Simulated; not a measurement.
**Two states of VO₂**

```yaml
crystal:
  lattice:
    - [4.55812, 0.00000, 0.00000]
    - [0.00000, 4.55812, 0.00000]
    - [0.00000, 0.00000, 2.99629]
  atoms:
    - { symbol: V, position: [0.00000, 0.00000, 0.00000] }
    - { symbol: V, position: [0.50000, 0.50000, 0.50000] }
    - { symbol: O, position: [0.30400, 0.30400, 0.00000] }
    - { symbol: O, position: [0.69600, 0.69600, 0.00000] }
    - { symbol: O, position: [0.80400, 0.19600, 0.50000] }
    - { symbol: O, position: [0.19600, 0.80400, 0.50000] }
```

Level: r2SCAN, with U_eff = 6.57 eV on V d (all-electron-ortho-atomic projectors); 500 eV; 5×5×8 Γ-centred mesh; fermi-dirac occupations (width 0.1 eV); the program, fixed geometry.

State A: V1 up, V2 up (collinear spin). State B: V1 up, V2 down (collinear spin).

Task: Which state is lower, and how do they differ?

Result: State A is lower by 8.4 meV an atom at zero smearing.

```tsv
state	free energy (meV/atom)	largest moment in a small sphere (μB)	net moment (μB/cell)	gap on mesh (eV)	pressure (GPa)	largest force (eV/Å)
A	0.0	0.95	2.00	1.37	-6.8	0.37
B	8.4	0.90	0.00	2.10	-7.0	0.40
```

Origin: a known structure type with other elements, at an estimated volume, so it need not be a known compound. Caveats: an odd or shifted mesh can miss the band edges, so this level's true gap may be smaller.

Cost: of two timed runs behind this (inputs of 6 atoms), the shorter needed 86 s of wall time and the longer 92 s, on one thread (processor not recorded). The program was a development build.
